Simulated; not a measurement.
The calculation used DFT PBE, scalar-relativistic, plane waves, PAW. Settings: cutoff 420 eV, Γ-centred meshes spaced at most about 0.3 Å⁻¹ (2π included), Gaussian smearing. No spin polarisation.

All energies are static (0 K, no zero-point motion).

Two forms of BeSn2S3 were relaxed alike.

A.

```xyz
6
Lattice="6.3905 0.0000 0.0000 -3.1953 5.5343 0.0000 0.0000 0.0000 4.5260" Properties=species:S:1:pos:R:3 pbc="T T T"
Be    0.0000    0.0000    4.3676
Sn    0.0000    3.6896    3.0961
Sn    3.1953    1.8448    3.0961
S     2.0145    0.0000    0.0580
S    -1.0073    1.7446    0.0580
S     2.1880    3.7897    0.0580
```

B.

```xyz
6
Lattice="5.1571 0.0000 0.0000 0.0000 3.5972 0.0000 -0.8460 0.0000 8.5870" Properties=species:S:1:pos:R:3 pbc="T T T"
Be    2.0831    1.7986    1.3328
Sn    1.9884    1.7986    4.9333
Sn    4.1984    0.0000    8.1030
S     0.9441    1.7986    7.8795
S     2.0804    0.0000    2.2907
S     3.7948    0.0000    5.5152
```

Question: Which would you expect to be lower, and how large is the difference?

Answer: A is lower, by 43 meV/atom. A has space group P31m (No. 157), 26.7 Å³/atom and a gap of 1.22 eV on its mesh; B has space group Pm (No. 6), 26.5 Å³/atom and a gap of 0.59 eV. Counting S atoms around Be and Sn (those within 1.25 times the shortest such distance or 1.15 times the sum of covalent radii, 1.27 where that leaves under three; a plus sign parts nearer from farther groups; a slash parts the counts of unlike sites), A has Be 3, Sn 3 and B has Be 3, Sn 3/2+3. In A, Be has 3 S at 2.03 Å; Sn has 3 S at 2.65 Å; around S lie 1 Be at 2.03 Å and 2 Sn at 2.65 Å. In B, Be has 3 S at 2.04–2.06 Å; Sn on its first site is surrounded by 2 S at 2.61 Å and 3 S at 3.13–3.20 Å; around S on its first site lie 1 Be at 2.06 Å and 2 Sn at 2.63 Å; 3 more sites not described. Both come from invented guesses. The lowest form computed isn't among them: it has space group Cm (No. 8), 28.3 Å³/atom and lies 5 meV/atom below the best shown.

No dispersion correction is applied, so the spacing and binding between layers, chains or molecules are poorly described (P31m, Pm), and this can change margins and order among such cells. Kohn–Sham gaps at this level usually fall short of measured ones. Cells relaxed within their symmetry can be saddle points. Some types were kept out of the candidates beforehand, so the set may lack a known form.
